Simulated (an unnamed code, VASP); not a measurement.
## One calculation of EuO, two programs

```
Eu O
1.0
     0.00000    2.80800    2.80800
     2.80800    0.00000    2.80800
     2.80800    2.80800    0.00000
Eu O
1 1
Direct
  0.00000 0.00000 0.00000
  0.25000 0.25000 0.25000
```

Alike in both runs: task single point; functional PBE; k mesh 6 × 6 × 6; occupations gaussian, width 0.05 eV; collinear spin; Hubbard terms Eu f U = 4.0 eV, J = 0.9 eV.

|  | VASP | unnamed code |
| --- | --- | --- |
| version | VASP 6.6.1 | unnamed code |
| potentials or method | VASP PAW PBE potentials, release 64 (Eu, O) | scalar-relativistic, plane waves, PAW |
| plane-wave cutoff (eV) | 520 | 420 |
| valence electrons in the cell | 23 | 23 |

```tsv
	VASP	unnamed code	unnamed code less VASP
gap on the k mesh at the Fermi level (eV)	none	0.06	-
pressure (GPa)	-3.6	-3.3	+0.26
net moment per atom (μB)	3.50	3.50	+0.002
size of the moment on the site where the two differ most (μB)	6.62	6.61	-0.003
```

Site moments also hang on the region over which each program counts them. The programs project onto different local orbitals, so the same U acts differently. A gap of «none» marks a metal or a gap that the smearing closes.

Caveats: spin-orbit coupling is left out, which moves the levels of the heavy elements; a cell with one magnetic atom can't hold antiferromagnetic order, which such compounds often take. The state reached can hang on the start; a lower one may exist.

Run times:

|  | VASP | unnamed code |
| --- | --- | --- |
| wall time | not given | 9.5 s |
| run on | 1 core | 2 threads |
| processor | Intel Xeon Platinum 8488C (Sapphire Rapids) | Arm Neoverse N1 |
| launch command | `mpirun -np 1 vasp_std > vasp.out` | `dft run input.yaml --threads 2 --pin off --max-ram 3072MiB --backend cpu --events-out ev --progress --plain --runs-dir out` |

Each run was timed once on a host shared with other jobs, which can slow it. A time includes anything else that the run computed. The unnamed code was a development build. These times show the scale of the cost.
